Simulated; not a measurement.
The calculation used an electronic-structure code, DFT PBE, scalar-relativistic, plane waves, PAW. Settings: cutoff 420 eV, Γ-centred meshes spaced at most about 0.3 Å⁻¹, and about 0.25 Å⁻¹ or finer for metals (2π included), Gaussian smearing. No spin polarisation.

These are static total energies at zero pressure.

Task: Order these relaxed structures of Al₄B₃P by energy, lowest first, with the energy over the lowest of them.
1.

```cif
data_structure
_symmetry_space_group_name_H-M 'P-3m1'
_symmetry_Int_Tables_number 164
_cell_length_a 3.0392
_cell_length_b 3.0392
_cell_length_c 23.8229
_cell_angle_alpha 90.000
_cell_angle_beta 90.000
_cell_angle_gamma 120.000
_cell_volume 190.56
loop_
_atom_site_label
_atom_site_type_symbol
_atom_site_symmetry_multiplicity
_atom_site_Wyckoff_symbol
_atom_site_fract_x
_atom_site_fract_y
_atom_site_fract_z
_atom_site_occupancy
Al1 Al 2 d 0.66667 0.33333 0.36032 1
Al2 Al 2 c 0.00000 0.00000 0.79239 1
Al3 Al 2 c 0.00000 0.00000 0.93064 1
Al4 Al 2 d 0.33333 0.66667 0.45358 1
B1 B 2 d 0.66667 0.33333 0.86303 1
B2 B 2 d 0.33333 0.66667 0.86045 1
B3 B 2 d 0.33333 0.66667 0.99934 1
P1 P 2 d 0.33333 0.66667 0.28180 1
```

2.

```cif
data_structure
_symmetry_space_group_name_H-M 'P-3m1'
_symmetry_Int_Tables_number 164
_cell_length_a 3.5093
_cell_length_b 3.5093
_cell_length_c 9.6093
_cell_angle_alpha 90.000
_cell_angle_beta 90.000
_cell_angle_gamma 120.000
_cell_volume 102.49
loop_
_atom_site_label
_atom_site_type_symbol
_atom_site_symmetry_multiplicity
_atom_site_Wyckoff_symbol
_atom_site_fract_x
_atom_site_fract_y
_atom_site_fract_z
_atom_site_occupancy
Al1 Al 2 d 0.66667 0.33333 0.33550 1
Al2 Al 2 d 0.66667 0.33333 0.87399 1
B1 B 1 a 0.00000 0.00000 0.00000 1
B2 B 2 c 0.00000 0.00000 0.81937 1
P1 P 1 b 0.00000 0.00000 0.50000 1
```

Result: 1 (0 meV/atom), 2 (97 meV/atom). Forms: cell 1 P-3m1; cell 2 P-3m1. Counting B or P atoms around Al (for each partner element, those within 1.25 times its shortest distance or 1.15 times the sum of covalent radii, where it is the nearest in units of that sum or under 1.3; a plus sign parts groups by distance over the sum of covalent radii; the shortest distance is added where it exceeds 1.18 times the sum of covalent radii; a slash parts the counts of unlike sites): cell 1 has Al 3/1+6 from 4.1 Å/9/12; cell 2 has Al 6. Cell 1 holds B–B nets (shortest 1.75 Å); cell 2 holds B–B units of three or more atoms (shortest 1.74 Å). Both come from invented guesses.

Cells relaxed within their symmetry can be saddle points. Some structure types and database cells were kept out of the candidates from the start, so a known form may be missing.
